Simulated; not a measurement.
**Notes on LiPdRuPb**

```xyz
4
Lattice="-0.0106 3.2721 3.3350 3.1584 0.0672 3.2572 3.2165 3.2524 0.0091" Properties=species:S:1:pos:R:3 pbc="T T T"
Pb    3.2117    3.0293    0.2553
Li    2.9964    3.2952    3.0420
Pd    1.5617    1.5414    1.7717
Ru    4.7908    5.0744    4.9356
```

Method: PBE, spin-orbit coupling; PAW, plane waves to 420 eV, 5×5×5 (shifted by 0.5, 0.5, 0.5 steps) mesh, fermi-dirac occupations (width 0.1 eV), atoms fixed.

The state carries no moments; the state need not be the lowest.

Electronic structure: It is a metal, with about 2.3 states/eV a cell as the mean within 0.25 eV of the Fermi level, mostly Ru d (70 %).
Forces: The largest is on Pb1: 4.37 eV/Å, components (-2.01, 2.65, -2.85). It makes 166° with the line to a nearest neighbour, Ru4 at 2.42 Å, pointing away from it.
Stress: The pressure is 2.9 GPa (compression positive), so with the atoms held at these fractions the cell would first expand; the forces are large, so a full relaxation may end otherwise. The principal stresses -3.8, -1.4, 14.0 GPa differ, so its shape would change too.
Formation energy: 0.23 eV an atom against the elements' usual phases (free molecules for gases, crystals otherwise, with no correction for O₂ or N₂), so at this geometry it isn't bound against them. Relaxing would lower it.

Origin: a cell with a point defect, so it need not be a known compound. Caveats: started without moments under time reversal, so no moment could form; the k mesh is coarse if the cell is a metal; atoms or cell far from equilibrium.

Run time: the run behind this (4 atoms in its input) took 30 s on 2 threads (processor not recorded). The program was a development build.
